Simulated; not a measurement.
# CO2 with Se replacing O — gradients around a point defect

Defect: Se replacing O, neutral cell, 48 atoms; a supercell of CO2 (space group Pa-3) built from a computed structure from the Materials Project (it need not be an observed phase), with the ions relaxed around the defect (PBE).

```cif
data_C16SeO31
_symmetry_space_group_name_H-M 'R3:H'
_symmetry_Int_Tables_number 146
_cell_length_a 15.5481
_cell_length_b 15.5481
_cell_length_c 9.5212
_cell_angle_alpha 90.000
_cell_angle_beta 90.000
_cell_angle_gamma 120.000
loop_
_atom_site_label
_atom_site_type_symbol
_atom_site_symmetry_multiplicity
_atom_site_Wyckoff_symbol
_atom_site_fract_x
_atom_site_fract_y
_atom_site_fract_z
C1 C 3 a 0.0000 0.0000 0.9607
C2 C 9 b 0.6711 0.8342 0.3334
C5 C 9 b 0.9115 0.8218 0.3494
C6 C 9 b 0.9142 0.3313 0.3284
C7 C 9 b 0.0851 0.1710 0.6632
C8 C 9 b 0.4149 0.3392 0.3326
Se Se 3 a 0.0000 0.0000 0.1388
O18 O 9 b 0.6659 0.8306 0.4558
O21 O 9 b 0.0042 0.1363 0.6202
O22 O 9 b 0.3335 0.2933 0.2910
O23 O 9 b 0.8304 0.7822 0.3062
O24 O 9 b 0.8339 0.2889 0.2822
O33 O 3 a 0.0000 0.0000 0.8382
O34 O 9 b 0.3431 0.1713 0.5444
O37 O 9 b 0.9929 0.8627 0.3921
O38 O 9 b 0.9944 0.3735 0.3750
O39 O 9 b 0.1660 0.2054 0.7061
O40 O 9 b 0.4962 0.3849 0.3742
```

One atom of each set is listed; the run and its k-mesh use a cell of 48 atoms with edges of 9.52, 9.52, 9.52 Å.

Method: Kohn–Sham DFT, r2SCAN, plane waves and PAW, scalar-relativistic, 500 eV cutoff, Γ-centred 3×3×3 k-points, Fermi–Dirac smearing 0.01 eV.

Conventions: |V_zz| ≥ |V_yy| ≥ |V_xx|, η = (V_xx − V_yy)/V_zz, C_Q = eQV_zz/h.

Moments used: Q(17O) = -25.58 mb. A dash for C_Q marks nuclei without such a moment.

The last gradient column comes from a run on the pure host: its own cell of 12 atoms at the same lattice, r2SCAN, 5×5×5 k-points, ions relaxed with PBE. Small differences can come from the two k-meshes. The host run has forces up to 0.8 eV/Å, so its positions are off equilibrium and its gradients hang on them.

Q: List the sites by distance from the defect with their parameters.

A: The run is not spin-polarised.

```tsv
site	atoms alike	distance (Å)	V_zz (10²¹ V/m²)	η	C_Q (MHz)	V_zz (η) in the pure host
Se	1	0.00	49.0	0.00	–	O 7.74 (0.00)
C1	1	1.70	-3.91	0.00	–	-3.56 (0.00)
O33	1	2.86	3.07	0.00	-1.90	7.74 (0.00)
C5	3	3.13	-3.57	0.01	–	-3.56 (0.00)
O37	3	3.19	7.89	0.05	-4.88	7.74 (0.00)
O40	3	3.27	7.54	0.00	-4.66	7.74 (0.00)
O23	3	3.47	7.53	0.04	-4.66	7.74 (0.00)
O24	3	3.51	7.73	0.02	-4.78	7.74 (0.00)
C6	3	4.10	-3.55	0.02	–	-3.56 (0.00)
C8	3	4.18	-3.56	0.02	–	-3.56 (0.00)
O34	3	4.41	7.74	0.02	-4.79	7.74 (0.00)
C2	3	4.80	-3.56	0.00	–	-3.56 (0.00)
O39	3	5.06	7.74	0.02	-4.79	7.74 (0.00)
C7	3	5.08	-3.56	0.00	–	-3.56 (0.00)
O18	3	5.42	7.69	0.01	-4.76	7.74 (0.00)
```

The nearest sites are listed, then the nearest (where missing) and the farthest of each element, and those where the tensor moves most: 15 of 18 sites, with |V_zz| up to 7.82 on the others.

Against the pure host, among the host's own atoms, the gradient tensor moves most on O33 at 2.86 Å, by 4.66 along its most changed direction (V_zz from 7.74 to 3.07); on O18, the farthest listed (5.42 Å), it moves by 0.67.

The impurity has 1 C at 1.70 Å.

The defect repeats with the cell of 48 atoms, so it feels its images. C7 and O18 lie about as near to a second image as to the first, so V_zz and η there (zeros too) aren't those beside a lone defect. The relaxation keeps the site symmetry 3 of the start, so the impurity can move only along its axis; a start off the site could end lower. At these positions the forces reach 0.9 eV/Å with r2SCAN.

Of two timed runs behind this (inputs of 12 to 48 atoms), the shorter took 15 s of wall time and the longer 3.9 min, on one thread of Arm Neoverse V2. Launch command: `dft run input.yaml --threads 1 --pin off --max-ram 3072MiB --backend cpu --events-out ev --progress --plain --runs-dir out`. The machines were shared with other jobs. The program was a development build.
